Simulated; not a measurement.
Input and output of a relaxation of cell and atoms on ZrSn3O8 on the sites of the cubic fluorite structure (relaxed group Cmmm) (a PAW code, PBE). It starts from a guessed cell.

input.yaml:
```yaml
crystal:
  lattice:
    - [3.29625556, -4.66160931, 0.0]
    - [3.29625556, 4.66160931, 0.0]
    - [0.0, 0.0, 3.29625556]
  atoms:
    - { symbol: Zr, position: [0.0, 0.0, 0.0] }
    - { symbol: O, position: [0.375, 0.625, 0.5] }
    - { symbol: O, position: [0.125, 0.875, 0.5] }
    - { symbol: Sn, position: [0.5, 0.0, 0.5] }
    - { symbol: O, position: [0.875, 0.625, 0.0] }
    - { symbol: O, position: [0.625, 0.875, 0.0] }
    - { symbol: Sn, position: [0.0, 0.5, 0.5] }
    - { symbol: O, position: [0.375, 0.125, 0.0] }
    - { symbol: O, position: [0.125, 0.375, 0.0] }
    - { symbol: Sn, position: [0.5, 0.5, 0.0] }
    - { symbol: O, position: [0.875, 0.125, 0.5] }
    - { symbol: O, position: [0.625, 0.375, 0.5] }
kpoints:
  mp_grid: { grid: [4, 4, 8] }
hamiltonian:
  xc: pbe
scf:
  occupations: { method: fermi_dirac, width: 0.02 }
relax:
  f_tol: 0.005
  cell: {}
output:
  write_density: true
  write_potential: true
  elf: true
  volumetric_format: npy
```

It took 110 s on 1 × NVIDIA H100 80GB HBM3 with 2 threads of AMD EPYC 7R13 Processor (Zen 3), on a shared host; peak host memory 1.2 GiB.

Abridged output:
```
Functional definition: PBE
Crystal: 12 atoms, lattice volume = 101.300 Å³
Basis set: ecut = 420 eV, 1951 PW (Γ)
Bands: 63, of which v1, the nominal top of the filled ones, is band 51 counted from 1 (50 counted from 0)
Symmetry: 8 space group operations
Space group: Cmmm (ITA 65)
k-points: 35 of 128
SCF iter   1: HF=-26788.891210 eV  Δρ=8.14e-3  dr2=6.46e-2
SCF iter   2: HF=-26788.871095 eV  Δρ=3.49e-3  dr2=1.11e-2
SCF iter   3: HF=-26788.868656 eV  Δρ=9.40e-4  dr2=9.06e-4
SCF iter   4: HF=-26788.868692 eV  Δρ=2.84e-4  dr2=5.88e-5
SCF iter   5: HF=-26788.869051 eV  Δρ=1.40e-4  dr2=1.52e-5
SCF iter   6: HF=-26788.869051 eV  Δρ=3.92e-5  dr2=1.27e-6
SCF iter   7: HF=-26788.869052 eV  Δρ=8.89e-6  dr2=1.01e-7
SCF iter   8: HF=-26788.869052 eV  Δρ=2.84e-6  dr2=7.73e-9
SCF 1 converged in 8 iterations: F = -26788.869052 eV  dr2 = 7.73e-9
relax step 1: F+E_penalty+E_count = -26788.86905201 eV  max|allowed force component| = 5.431e-1 eV/Å  Δτ_max = 0.0000 Å  P = +114.394 GPa  Ω = 101.300 Å³
SCF 2 converged in 9 iterations: F = -26795.840341 eV  dr2 = 8.13e-8
relax step 2: F+E_penalty+E_count = -26795.84034111 eV  max|allowed force component| = 5.933e-2 eV/Å  Δτ_max = 0.0098 Å  P = +40.669 GPa  Ω = 116.631 Å³
SCF 3 converged in 8 iterations: F = -26797.394195 eV  dr2 = 2.48e-7
relax step 3: F+E_penalty+E_count = -26797.39419532 eV  max|allowed force component| = 5.810e-2 eV/Å  Δτ_max = 0.0063 Å  P = +10.033 GPa  Ω = 127.259 Å³
SCF 4 converged in 8 iterations: F = -26797.508456 eV  dr2 = 3.25e-8
relax step 4: F+E_penalty+E_count = -26797.50845619 eV  max|allowed force component| = 5.248e-2 eV/Å  Δτ_max = 0.0030 Å  P = +1.329 GPa  Ω = 131.185 Å³
SCF 5 converged in 6 iterations: F = -26797.509583 eV  dr2 = 1.11e-7
relax step 5: F+E_penalty+E_count = -26797.50958280 eV  max|allowed force component| = 1.415e-2 eV/Å  Δτ_max = 0.0024 Å  P = +0.002 GPa  Ω = 131.839 Å³
SCF 6 converged in 5 iterations: F = -26797.509942 eV  dr2 = 8.47e-8
relax step 6: F+E_penalty+E_count = -26797.50994201 eV  max|allowed force component| = 1.546e-2 eV/Å  Δτ_max = 0.0008 Å  P = +0.002 GPa  Ω = 131.837 Å³
SCF 7 converged in 5 iterations: F = -26797.509978 eV  dr2 = 1.12e-8
relax step 7: F+E_penalty+E_count = -26797.50997750 eV  max|allowed force component| = 2.567e-3 eV/Å  Δτ_max = 0.0011 Å  P = -0.000 GPa  Ω = 131.839 Å³
SCF 8 converged in 9 iterations: F = -26798.210387 eV  dr2 = 1.17e-10
relax step 8: F+E_penalty+E_count = -26798.21038681 eV  max|allowed force component| = 2.996e-2 eV/Å  Δτ_max = 0.0000 Å  P = +6.297 GPa  Ω = 131.839 Å³  (SCF on a basis re-selected at this cell)
SCF 9 converged in 7 iterations: F = -26798.264849 eV  dr2 = 1.18e-6
relax step 9: F+E_penalty+E_count = -26798.26484886 eV  max|allowed force component| = 4.897e-3 eV/Å  Δτ_max = 0.0041 Å  P = +1.120 GPa  Ω = 135.053 Å³
SCF 10 converged in 6 iterations: F = -26798.261848 eV  dr2 = 2.45e-7
relax step 10: F+E_penalty+E_count = -26798.26184812 eV  max|allowed force component| = 1.931e-2 eV/Å  Δτ_max = 0.0011 Å  P = -0.175 GPa  Ω = 135.921 Å³
SCF 11 converged in 4 iterations: F = -26798.262662 eV  dr2 = 2.22e-7
relax step 11: F+E_penalty+E_count = -26798.26266206 eV  max|allowed force component| = 4.321e-3 eV/Å  Δτ_max = 0.0011 Å  P = -0.036 GPa  Ω = 135.842 Å³
SCF 12 converged in 6 iterations: F = -26798.262831 eV  dr2 = 2.06e-9
relax step 12: F+E_penalty+E_count = -26798.26283149 eV  max|allowed force component| = 1.090e-3 eV/Å  Δτ_max = 0.0003 Å  P = -0.005 GPa  Ω = 135.825 Å³
SCF 13 converged in 8 iterations: F = -26798.290095 eV  dr2 = 8.31e-12
relax step 13: F+E_penalty+E_count = -26798.29009511 eV  max|allowed force component| = 7.804e-4 eV/Å  Δτ_max = 0.0000 Å  P = +0.040 GPa  Ω = 135.825 Å³  (SCF on a basis re-selected at this cell)
SCF 14 converged in 6 iterations: F = -26798.290078 eV  dr2 = 2.85e-8
relax step 14: F+E_penalty+E_count = -26798.29007815 eV  max|allowed force component| = 1.140e-3 eV/Å  Δτ_max = 0.0005 Å  P = +0.006 GPa  Ω = 135.861 Å³
SCF 15 converged in 6 iterations: F = -26798.290476 eV  dr2 = 6.92e-11
relax step 15: F+E_penalty+E_count = -26798.29047602 eV  max|allowed force component| = 1.204e-3 eV/Å  Δτ_max = 0.0000 Å  P = +0.007 GPa  Ω = 135.861 Å³  (SCF on a basis re-selected at this cell)
Free energy (F): -26798.290476 eV
Fermi energy:    11.575994 eV
--- Forces (eV/Å), atoms counted from 1 ---
  atom   1  Zr      0.00000      0.00000      0.00000
  atom   2  O       0.00000    -0.00088      0.00000
  atom   3  O       0.00000    -0.00120      0.00000
  atom   4  Sn      0.00000      0.00000      0.00000
  atom   5  O       0.00034      0.00031      0.00000
  atom   6  O       0.00034    -0.00031      0.00000
  atom   7  Sn      0.00000      0.00000      0.00000
  atom   8  O     -0.00034      0.00031      0.00000
  atom   9  O     -0.00034    -0.00031      0.00000
  atom  10  Sn      0.00000      0.00000      0.00000
  atom  11  O       0.00000      0.00120      0.00000
  atom  12  O       0.00000      0.00088      0.00000
--- Stress (GPa, compression-positive) ---
        0.038341       0.000000       0.000000
        0.000000       0.000889       0.000000
        0.000000       0.000000      -0.018058
  P = ⅓ Tr σ = 0.0071 GPa (0.071 kbar)
--- Relaxed structure (12 steps of the walk, 12 accepted, 3 SCFs on fresh bases) ---
  F+E_penalty+E_count = -26798.29047602 eV   max|allowed force component| = 1.204e-3 eV/Å
  cell:  # Å, volume = 135.8614 Å³
    - [3.691084, -5.140520, 0.000000]
    - [3.691084, 5.140520, 0.000000]
    - [0.000000, 0.000000, 3.580181]
  atoms:
    - { symbol: Zr, position: [0.000000, 0.000000, 0.000000] }
    - { symbol: O, position: [0.374237, 0.625763, 0.500000] }
    - { symbol: O, position: [0.125129, 0.874871, 0.500000] }
    - { symbol: Sn, position: [0.500000, 0.000000, 0.500000] }
    - { symbol: O, position: [0.874626, 0.625631, 0.000000] }
    - { symbol: O, position: [0.625631, 0.874626, 0.000000] }
    - { symbol: Sn, position: [0.000000, 0.500000, 0.500000] }
    - { symbol: O, position: [0.374369, 0.125374, 0.000000] }
    - { symbol: O, position: [0.125374, 0.374369, 0.000000] }
    - { symbol: Sn, position: [0.500000, 0.500000, 0.000000] }
    - { symbol: O, position: [0.874871, 0.125129, 0.500000] }
    - { symbol: O, position: [0.625763, 0.374237, 0.500000] }
```

Planar averages along the third cell vector, from rho_z.tsv and v_z.tsv (valence density with its augmentation; electrostatic potential energy of an electron, of which only differences have a meaning):

| z (Å) | ρ (e/Å³) | v_es (eV) |
| --- | --- | --- |
| 0.00 | 1.291 | 2.70 |
| 0.15 | 1.200 | 3.15 |
| 0.30 | 0.966 | 4.44 |
| 0.45 | 0.684 | 6.28 |
| 0.60 | 0.455 | 8.46 |
| 0.75 | 0.319 | 9.96 |
| 0.90 | 0.273 | 10.27 |
| 1.04 | 0.312 | 10.15 |
| 1.19 | 0.446 | 9.20 |
| 1.34 | 0.692 | 7.90 |
| 1.49 | 1.014 | 7.01 |
| 1.64 | 1.296 | 6.45 |
| 1.79 | 1.408 | 6.26 |
| 1.94 | 1.296 | 6.45 |
| 2.09 | 1.014 | 7.01 |
| 2.24 | 0.692 | 7.90 |
| 2.39 | 0.446 | 9.20 |
| 2.54 | 0.312 | 10.15 |
| 2.69 | 0.273 | 10.27 |
| 2.83 | 0.319 | 9.96 |
| 2.98 | 0.455 | 8.46 |
| 3.13 | 0.684 | 6.28 |
| 3.28 | 0.966 | 4.44 |
| 3.43 | 1.200 | 3.15 |

The walk took 12 steps, besides SCFs solved again on a fresh basis, and changed the volume by +34.1 %. The last SCF, on a fresh basis, lies 785 meV an atom below the first. At the end: the symmetry is Cmmm (No. 65, orthorhombic); conventional cell a = 7.382 Å, b = 10.281 Å, c = 3.580 Å, 11.32 Å³ an atom. Around Zr lie 8 O at 2.20–2.25 Å; around O lie 4 Sn at 2.21–2.24 Å; around O lie 2 Zr at 2.20 Å and 2 Sn at 2.25 Å; around Sn lie 8 O at 2.21–2.25 Å; around O lie 3 Sn at 2.21–2.25 Å and 1 Zr at 2.25 Å.

The cell comes from a prototype generator: it can be a known phase or a hypothetical one. Spin polarisation is off.
